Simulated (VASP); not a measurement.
# MgPd: electric field gradients with PBE

MgPd:

```
Mg Pd
1.0
     3.18862    0.00000    0.00000
     0.00000    3.18862    0.00000
     0.00000    0.00000    3.18862
Mg Pd
1 1
Direct
  0.00000 0.00000 0.00000
  0.50000 0.50000 0.50000
```

The cell comes from a database or a generator and needn't be the stable form of this composition.

```yaml
Program: VASP 6.6.1
Task: electric field gradients
Functional: PBE
Potentials_or_basis: VASP PAW PBE potentials, release 64 (Mg, Pd)
Cutoff: 520 eV
k_mesh: 13 × 13 × 13
Occupations: fermi-dirac, width 0.05 eV
Spin: no spin polarisation
Dipole_correction: no
Further_INCAR_settings: ALGO = Normal; EDIFF = 1e-08; NBANDS = 13
```

| Item | Value |
| --- | --- |
| Pressure | -0.1 GPa |
| Band gap on the k mesh | none (metal or under the smearing width) |

Levels at points of the mesh, in eV from the Fermi level:
```csv
k point,band 4,band 5,band 6,band 7,band 8,band 9
"(0.00, 0.00, 0.00)",-2.04,-2.04,-2.04,6.89,6.89,6.89
```

Electric field gradients, principal values (V/Å²):
```tsv
atom	Vxx	Vyy	Vzz
1 Mg	0.000	0.000	0.000
2 Pd	0.000	0.000	0.000
```

Run time: 8.3 s on 1 thread of Intel(R) Xeon(R) 6975P-C (Granite Rapids) (shared host), peak memory 0.16 GiB.
